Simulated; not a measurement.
AlBSb2, ordered on the zincblende lattice (I-42d) with 8 atoms a cell was put through the program (plane waves). It starts from the PBE minimum.

The cell given to it:
```xyz
8
Lattice="-2.9084 2.9084 5.6003 2.9084 -2.9084 5.6003 2.9084 2.9084 -5.6003" Properties=species:S:1:pos:R:3 pbc="T T T"
B     0.0000    0.0000    0.0000
Sb    1.1511    1.4542    1.4001
B     0.0000    2.9084    2.8002
Sb    1.4542   -1.7572    4.2002
Al    0.0000    0.0000    5.6003
Sb    1.7572    1.4542    7.0004
Al    2.9084    0.0000    2.8002
Sb   -1.4542    1.7572    4.2002
```

Output, abridged:
```
Pseudopotential: B, paw, valence charge 3, recommended cutoff 500 eV
Pseudopotential: Sb, paw, valence charge 15, recommended cutoff 500 eV
Pseudopotential: Al, paw, valence charge 3, recommended cutoff 500 eV
Crystal: 8 atoms, lattice volume = 189.483 Å³
Basis set: ecut = 500 eV, 4821 PW (Γ)
Bands: 44, of which v1, the nominal top of the filled ones, is band 36 counted from 1 (35 counted from 0)
Symmetry: 8 space group operations
Space group: I-42d (ITA 122)
k-points: 30 of 216 (time reversal used)
preconditioner: auto → Resta (q_TF=auto, 2.322 Å⁻¹)  ε∞=4.4  [insulator: Δε(μ)=0.826 eV  σ=0.020 eV  ℏωp=15.3 eV]
relax step 1: F+E_penalty+E_count = -27389.35156269 eV  max|allowed force component| = 1.038e-1 eV/Å  Δτ_max = 0.0000 Å  P = -1.143 GPa  Ω = 189.483 Å³
relax step 2: F+E_penalty+E_count = -27389.35240029 eV  max|allowed force component| = 1.712e-1 eV/Å  Δτ_max = 0.0228 Å  P = +1.014 GPa  Ω = 184.181 Å³
relax step 3: F+E_penalty+E_count = -27389.36422940 eV  max|allowed force component| = 1.662e-2 eV/Å  Δτ_max = 0.0153 Å  P = +0.001 GPa  Ω = 186.552 Å³
relax step 4: F+E_penalty+E_count = -27389.36430177 eV  max|allowed force component| = 4.334e-3 eV/Å  Δτ_max = 0.0017 Å  P = -0.027 GPa  Ω = 186.613 Å³
relax step 5: F+E_penalty+E_count = -27389.36434637 eV  max|allowed force component| = 1.755e-4 eV/Å  Δτ_max = 0.0003 Å  P = -0.001 GPa  Ω = 186.553 Å³
relax step 6: F+E_penalty+E_count = -27389.36417289 eV  max|allowed force component| = 1.883e-4 eV/Å  Δτ_max = 0.0000 Å  P = -0.002 GPa  Ω = 186.553 Å³  (SCF on a basis re-selected at this cell)
Free energy (F): -27389.364173 eV
Fermi energy:    8.446439 eV
--- Per-component energies (eV) ---
  E_band       = -774.760622
  E_kinetic    = 961.538130
  E_local      = -7305.333147
  E_nonlocal   = 1502.722130
  E_hartree    = 3319.332036
  E_xc         = -641.383516
  E_vxc        = -548.635314
  E_paw        = -19523.511657
  E_vpaw       = -2056.753952
  E_vtau       = 33.037625
  E_ewald      = -5704.595191
  E_core_change = 1.867048
--- Stress (GPa, compression-positive) ---
       -0.002281       0.000000       0.000000
        0.000000      -0.002281       0.000000
        0.000000       0.000000      -0.000711
  P = ⅓ Tr σ = -0.0018 GPa (-0.018 kbar)
--- Relaxed structure (5 steps of the walk, 5 accepted, 1 SCFs on fresh bases) ---
  F+E_penalty+E_count = -27389.36417289 eV   max|allowed force component| = 1.883e-4 eV/Å
  cell:  # Å, volume = 186.5530 Å³
    - [-2.891360, 2.891360, 5.578763]
    - [2.891360, -2.891360, 5.578763]
    - [2.891360, 2.891360, -5.578763]
  atoms:
    - { symbol: B, position: [0.000000, 0.000000, 0.000000] }
    - { symbol: Sb, position: [0.375000, 0.324415, 0.449415] }
    - { symbol: B, position: [0.750000, 0.250000, 0.500000] }
    - { symbol: Sb, position: [0.074415, 0.625000, -0.050585] }
    - { symbol: Al, position: [0.500000, 0.500000, 0.000000] }
    - { symbol: Sb, position: [0.875000, 0.925585, 0.550585] }
    - { symbol: Al, position: [0.250000, 0.750000, 0.500000] }
    - { symbol: Sb, position: [0.675585, 0.125000, 0.050585] }
```

Task: Write the input file that gave this output.

Result:
```yaml
crystal:
  # lattice and atoms as above
kpoints:
  mp_grid: { grid: [6, 6, 6] }
hamiltonian:
  xc: r2scan
scf:
  occupations: { method: fermi_dirac, width: 0.02 }
relax:
  f_tol: 0.005
  cell: {}
```
The term E_vtau belongs to a meta-GGA, which reads the kinetic-energy density. The relax steps with a changing cell volume need the relax block with cell. Close relatives of this functional can't be ruled out from these lines alone. Not every key shows in the log; this is the file that was used, less any keys that only write grids.

Command: `dft run input.yaml --threads 4 --pin off --max-ram 6451MiB --backend cpu --events-out ev --progress --plain --runs-dir out`. Wall time 65 s on 4 threads of Arm Neoverse V1 (shared host), load about 0.4 per core; peak host memory 1.1 GiB.

Values at 0 K without nuclear motion; spin polarisation is off, and the phase may be a hypothetical one.
